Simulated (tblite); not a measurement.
**WSe2 at GFN1-xTB (tblite): moving one setting at a time**

Aim: start from a run with usual settings and see what each changed setting does to the results.

Method: GFN1-xTB (tblite), atoms fixed, no spin polarisation, in tblite 0.8.0.

2 further runs of the same task are left out: 2 that didn't finish.

## Step 1: The system as given

It takes space group R3m (No. 160, trigonal). Conventional cell: a = 3.302 Å, b = 3.302 Å, c = 19.739 Å, α = 90.00°, β = 90.00°, γ = 120.00°. W (site symmetry 3m) has 6 Se at 2.53 Å as nearest neighbours. Se (site symmetry 3m) has 3 W at 2.53 Å as nearest neighbours.

Coordinates:

```cif
data_structure
_symmetry_space_group_name_H-M 'R3m:H'
_symmetry_Int_Tables_number 160
_cell_length_a 3.3021
_cell_length_b 3.3021
_cell_length_c 19.7389
_cell_angle_alpha 90.000
_cell_angle_beta 90.000
_cell_angle_gamma 120.000
_cell_volume 186.40
loop_
_atom_site_label
_atom_site_type_symbol
_atom_site_symmetry_multiplicity
_atom_site_Wyckoff_symbol
_atom_site_fract_x
_atom_site_fract_y
_atom_site_fract_z
_atom_site_occupancy
W1 W 3 a 0.00000 0.00000 0.00002 1
Se1 Se 3 a 0.33333 0.66667 0.24902 1
Se2 Se 3 a 0.66667 0.33333 0.08430 1
```

The structure type (3R (MoS2) bulk) is imposed and need not be the compound's stable one.

## Step 2: The reference run

Contents of run.py:

```python
import json
from ase import Atoms
from ase.build import make_supercell
from ase.units import Bohr, GPa, Hartree
from tblite.interface import Calculator

atoms = Atoms(['W', 'Se', 'Se'],
              cell=[[1.65107395, 0.95324799, 6.57964796], [-1.65107395, 0.95324799, 6.57964796], [0.0, -1.90649598, 6.57964796]],
              scaled_positions=[[-1.8314e-05, -1.8314e-05, -1.8314e-05], [0.417650431, 0.417650431, 0.417650431], [0.24903455, 0.24903455, 0.24903455]],
              pbc=True)
cluster = make_supercell(atoms, [[0, 3, -3], [3, -3, 0], [-1, -1, -1]])
calc = Calculator('GFN1-xTB', cluster.numbers, cluster.positions / Bohr, lattice=cluster.cell[:] / Bohr, periodic=cluster.pbc)
calc.set('temperature', 0.02 / Hartree)
calc.set('max-iter', 150)
res = calc.singlepoint()
levels = res.get('orbital-energies') * Hartree
nv = round(res.get('orbital-occupations').sum() / 2)
cells = len(cluster) // len(atoms)
out = {'energy_per_cell': res.get('energy') * Hartree / cells, 'homo': levels[nv - 1], 'lumo': levels[nv],
       'stress': (-res.get('virial') * Hartree / cluster.get_volume() / GPa).tolist(), 'charges': res.get('charges')[:len(atoms)].tolist(), 'electrons': 2 * nv / cells}
json.dump(out, open('results.json', 'w'))
for key, value in out.items():
    print(key, value)
```

Launch:

```sh
$ python run.py
```

What it wrote:

```text
------------------------------------------------------------
  cycle        total energy    energy error   density error
------------------------------------------------------------
      1     -246.6469472518  -2.4642566E+02   7.0843563E-01
      2     -246.6385844408   8.3628110E-03   4.3386884E-01
      3     -246.1270988219   5.1148562E-01   1.5243602E-01
      4     -246.6554181516  -5.2831933E-01   2.1236091E-02
      5     -246.6587389842  -3.3208326E-03   8.7323654E-03
      6     -246.6597416364  -1.0026521E-03   7.4208983E-04
      7     -246.6597659549  -2.4318550E-05   1.0373193E-04
      8     -246.6597660440  -8.9040896E-08   9.1721340E-05
      9     -246.6597668745  -8.3051637E-07   1.8481591E-05
------------------------------------------------------------

 total:                                   9.350 sec
energy_per_cell -248.5908938185757
homo -7.986776377575492
lumo -5.985501434320517
stress [[-1.4768525626091467, -8.08333861414675e-05, 1.6336846044891374e-09], [-8.083338614152729e-05, -1.4769459974046886, -1.3600699756671255e-08], [1.6336845869248445e-09, -1.3600699587309753e-08, -3.905828081302449]]
charges [0.1365096672784688, -0.06829461599555824, -0.06821061822957965]
electrons 18.0
```

It took 10 s on 1 thread of Intel Xeon Platinum 8488C (Sapphire Rapids), shared host; peak memory 0.16 GiB.

Gap 2.00 eV; pressure -2.3 GPa. The 81 atoms of the cluster fold only a few k-points onto the zone centre, so gap and energy may not be converged in the cluster's size.

## Step 3: Change: temperature = 0.3

run.py: that of step 2 with these lines changed.

```diff
@@ -12,3 +12,3 @@
 calc = Calculator('GFN1-xTB', cluster.numbers, cluster.positions / Bohr, lattice=cluster.cell[:] / Bohr, periodic=cluster.pbc)
-calc.set('temperature', 0.02 / Hartree)
+calc.set('temperature', 0.3 / Hartree)
 calc.set('max-iter', 150)
```

Launch:

```sh
$ python run.py
```

What it wrote:

```text
------------------------------------------------------------
  cycle        total energy    energy error   density error
------------------------------------------------------------
      1     -246.6651217155  -2.4644384E+02   7.0830443E-01
      2     -246.6567448217   8.3768938E-03   4.3375607E-01
      3     -246.1424459598   5.1429886E-01   1.5279089E-01
      4     -246.6733058914  -5.3085993E-01   2.1417760E-02
      5     -246.6767321052  -3.4262139E-03   8.7756097E-03
      6     -246.6777412034  -1.0090982E-03   7.8376506E-04
      7     -246.6777606400  -1.9436615E-05   2.7622530E-04
      8     -246.6777723632  -1.1723160E-05   7.0547679E-05
      9     -246.6777726497  -2.8652391E-07   2.0851671E-05
     10     -246.6777726523  -2.6156499E-09   5.9272187E-06
------------------------------------------------------------

 total:                                  10.773 sec
energy_per_cell -248.6090405656505
homo -7.986336313270078
lumo -5.985027598112104
stress [[-1.0345136054458424, -8.081648682180683e-05, 7.934414063384315e-10], [-8.081648682186654e-05, -1.0346070184150418, -1.4289164705110141e-08], [7.934413887733679e-10, -1.4289164535749458e-08, -3.880045735481679]]
charges [0.13615164822957693, -0.06811787592570971, -0.06803688469486577]
electrons 18.0
```

Wall time 11 s (1 thread of Intel Xeon Platinum 8488C (Sapphire Rapids), shared host); peak memory 0.16 GiB.

Against the reference run the gap moves by 0.00 eV and the energy by -6.0 meV/atom. At a high electronic temperature the free energy holds a large −TS term.

## Step 4: Change: temperature = 0.1

run.py: that of step 3 with these lines changed.

```diff
@@ -12,3 +12,3 @@
 calc = Calculator('GFN1-xTB', cluster.numbers, cluster.positions / Bohr, lattice=cluster.cell[:] / Bohr, periodic=cluster.pbc)
-calc.set('temperature', 0.3 / Hartree)
+calc.set('temperature', 0.1 / Hartree)
 calc.set('max-iter', 150)
```

Launch:

```sh
$ python run.py
```

What it wrote:

```text
------------------------------------------------------------
  cycle        total energy    energy error   density error
------------------------------------------------------------
      1     -246.6469517143  -2.4642567E+02   7.0843552E-01
      2     -246.6385890678   8.3626465E-03   4.3386868E-01
      3     -246.1271093402   5.1147973E-01   1.5243504E-01
      4     -246.6554224214  -5.2831308E-01   2.1236149E-02
      5     -246.6587432989  -3.3208775E-03   8.7323540E-03
      6     -246.6597459474  -1.0026485E-03   7.4209561E-04
      7     -246.6597702639  -2.4316462E-05   1.0386214E-04
      8     -246.6597703576  -9.3682388E-08   9.1688448E-05
      9     -246.6597711874  -8.2982359E-07   1.8482886E-05
------------------------------------------------------------

 total:                                   9.307 sec
energy_per_cell -248.59089816528402
homo -7.986776311190519
lumo -5.985501315077878
stress [[-1.4764564893979149, -8.083333554267335e-05, 1.6334174389372426e-09], [-8.083333554273316e-05, -1.4765499241343667, -1.3600941005165281e-08], [1.6334174213729476e-09, -1.3600940835803771e-08, -3.906007073946421]]
charges [0.13650950251210958, -0.06829452817526281, -0.06821053879560712]
electrons 18.0
```

It took 9.9 s on 1 thread of Intel Xeon Platinum 8488C (Sapphire Rapids), shared host; peak memory 0.16 GiB.

Against the reference run the gap moves by 0.00 eV and the energy by 0.0 meV/atom.

## Step 5: Change: accuracy = 10.0

run.py: that of step 4 with these lines changed.

```diff
@@ -12,4 +12,5 @@
 calc = Calculator('GFN1-xTB', cluster.numbers, cluster.positions / Bohr, lattice=cluster.cell[:] / Bohr, periodic=cluster.pbc)
-calc.set('temperature', 0.1 / Hartree)
+calc.set('temperature', 0.02 / Hartree)
 calc.set('max-iter', 150)
+calc.set('accuracy', 10.0)
 res = calc.singlepoint()
```

Launch:

```sh
$ python run.py
```

What it wrote:

```text
------------------------------------------------------------
  cycle        total energy    energy error   density error
------------------------------------------------------------
      1     -246.6469473646  -2.4642566E+02   7.0843563E-01
      2     -246.6385845690   8.3627956E-03   4.3386883E-01
      3     -246.1270995175   5.1148505E-01   1.5243593E-01
      4     -246.6554182552  -5.2831874E-01   2.1236096E-02
      5     -246.6587390905  -3.3208353E-03   8.7323643E-03
      6     -246.6597417424  -1.0026519E-03   7.4208987E-04
      7     -246.6597660610  -2.4318552E-05   1.0373193E-04
      8     -246.6597661500  -8.9042373E-08   9.1721299E-05
------------------------------------------------------------

 total:                                   7.700 sec
energy_per_cell -248.59089308847214
homo -7.986358254439448
lumo -5.9856772519394505
stress [[-1.4767186616988817, -8.07991362296002e-05, 1.9863596651852444e-09], [-8.079913622965997e-05, -1.4768120570885281, -1.3673818811454022e-08], [1.9863596476211353e-09, -1.3673818642092315e-08, -3.9059173500691124]]
charges [0.13656760789190792, -0.06826659826029226, -0.06827893531645429]
electrons 18.0
```

Run time: 8.3 s. Hardware: 1 thread of Intel Xeon Platinum 8488C (Sapphire Rapids), shared host; peak memory 0.16 GiB.

Against the reference run the gap moves by 0.00 eV and the energy by 0.0 meV/atom.

## Step 6: Change: max-iter = 5

run.py: that of step 5 with these lines changed.

```diff
@@ -13,4 +13,3 @@
 calc.set('temperature', 0.02 / Hartree)
-calc.set('max-iter', 150)
-calc.set('accuracy', 10.0)
+calc.set('max-iter', 5)
 res = calc.singlepoint()
```

Launch:

```sh
$ python run.py
```

What it wrote:

```text
[... start of the log left out ...]
------------------------------------------------------------
  cycle        total energy    energy error   density error
------------------------------------------------------------
      1     -246.6469472518  -2.4642566E+02   7.0843563E-01
      2     -246.6385844408   8.3628110E-03   4.3386884E-01
      3     -246.1270988219   5.1148562E-01   1.5243602E-01
      4     -246.6554181516  -5.2831933E-01   2.1236091E-02
      5     -246.6587389842  -3.3208326E-03   8.7323654E-03
------------------------------------------------------------

 total:                                   6.681 sec
tblite.exceptions.TBLiteRuntimeError: SCF not converged in 5 cycles
```

Run time: 7.3 s. Hardware: 1 thread of Intel Xeon Platinum 8488C (Sapphire Rapids), shared host; peak memory 0.16 GiB.

The run did not converge.

## Step 7: Change: cluster = 1x1x1

run.py: that of step 6 with these lines changed.

```diff
@@ -10,6 +10,6 @@
               pbc=True)
-cluster = make_supercell(atoms, [[0, 3, -3], [3, -3, 0], [-1, -1, -1]])
+cluster = make_supercell(atoms, [[0, 1, -1], [1, -1, 0], [-1, -1, -1]])
 calc = Calculator('GFN1-xTB', cluster.numbers, cluster.positions / Bohr, lattice=cluster.cell[:] / Bohr, periodic=cluster.pbc)
 calc.set('temperature', 0.02 / Hartree)
-calc.set('max-iter', 5)
+calc.set('max-iter', 150)
 res = calc.singlepoint()
```

Launch:

```sh
$ python run.py
```

What it wrote:

```text
------------------------------------------------------------
  cycle        total energy    energy error   density error
------------------------------------------------------------
      1     -25.27798490821  -2.5253398E+01   1.1075290E+00
      2     -23.55484118945   1.7231437E+00   1.0678360E+00
      3     -25.17860431165  -1.6237631E+00   8.2079481E-01
      4     -26.26978424883  -1.0911799E+00   4.9871752E-02
      5     -26.27231086231  -2.5266135E-03   3.1957541E-02
      6     -26.27280131844  -4.9045613E-04   1.6347051E-02
      7     -26.27370690301  -9.0558457E-04   2.7740116E-03
      8     -26.27381881042  -1.1190741E-04   5.5197271E-04
      9     -26.27382026777  -1.4573543E-06   5.2094805E-04
     10     -26.27382070018  -4.3241020E-07   4.7927340E-05
     11     -26.27382070345  -3.2642546E-09   5.3465348E-06
------------------------------------------------------------

 total:                                   0.340 sec
energy_per_cell -238.3156924988557
homo -7.5729967885896725
lumo -5.069496999498122
stress [[52.65652885167967, -0.00011386570027285654, -3.1303275852633954e-07], [-0.00011386570027280465, 52.656397301534, -2.8777473366439253e-07], [-3.130327587119715e-07, -2.877747332937283e-07, -1.4688187277257818]]
charges [-0.10382432587175833, 0.05185609292031446, 0.051970719884234885]
electrons 18.0
```

Wall time 1.1 s (1 thread of Intel Xeon Platinum 8488C (Sapphire Rapids), shared host); peak memory 0.095 GiB.

Against the reference run the gap moves by +0.50 eV and the energy by +3425.1 meV/atom. One cell at the zone centre alone can't describe the crystal.

## Step 8: Results

| change | ends | gap (eV) | energy (meV/atom) | pressure (GPa) | time |
| --- | --- | --- | --- | --- | --- |
| none | converged | 2.00 | 0 | -2.3 | 10 s |
| temperature = 0.3 | converged | 0.00 | -6.0 | +0.3 | 11 s |
| temperature = 0.1 | converged | 0.00 | 0.0 | 0.0 | 9.9 s |
| accuracy = 10.0 | converged | 0.00 | 0.0 | 0.0 | 8.3 s |
| max-iter = 5 | not converged | – | – | – | 7.3 s |
| cluster = 1x1x1 | converged | +0.50 | +3425.1 | +36.9 | 1.1 s |

The first row holds values, the others changes from it. Keys are the program's: temperature in eV (tblite) or K (CP2K), cutoffs in Ry, CUTOFP in Å. Among the numerical settings, cluster = 1x1x1 moves the energy most (+3425.1 meV/atom). 1 of the 5 changes gave no result. The changed runs test settings; they are no properties of the crystal.
